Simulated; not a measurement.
Single point with PBE, collinear spin. Cutoff 420 eV, PAW datasets, 5×5×8 Γ-centred k mesh, fermi-dirac filling (width 0.0283 eV).

Computed maps in the lattice plane spanned by a (left to right, 4.58 Å, 14 points from zero) and b (bottom to top, 4.58 Å, 14 points from zero), 90° apart, at height 0.000 along c. The fields are smooth PAW ones with compensation charges, not the true ones near nuclei.

Valence density. Digits on a logarithmic scale: 0 up to 0.03 e/Å³, each further digit a factor of 1.6, 9 from 1.3 e/Å³ up:
```
99953212355699
99643224678779
65432235899976
43322246999985
22222346999975
11234445799863
12456655566542
13689975444321
25799996432222
45899996422233
66799985322345
99778764223469
99965532123599
99964211124699
```

**Question.** The cell is VO₂. Which atoms lie within 0.2 Å of this plane, and where (fractions of a and b)?

**Answer.** V at (0.00, 0.00), O at (0.30, 0.30), O at (0.70, 0.70). The whole cell:
```
CELL_PARAMETERS angstrom
4.58231 0.00000 0.00000
0.00000 4.58231 0.00000
0.00000 0.00000 3.01219
ATOMIC_POSITIONS crystal
V 0.00000 0.00000 0.00000
V 0.50000 0.50000 0.50000
O 0.30400 0.30400 0.00000
O 0.69600 0.69600 0.00000
O 0.80400 0.19600 0.50000
O 0.19600 0.80400 0.50000
```

Magnetic state (reached from a saved solution, and it need not be the lowest): V1 down, V2 down.

Origin: a known structure type with other elements, at an estimated volume, so it need not be a known compound. Caveats: atoms or cell far from equilibrium.

Run time: the run behind this (6 atoms in its input) took 72 s on one thread (processor not recorded). The program was a development build.
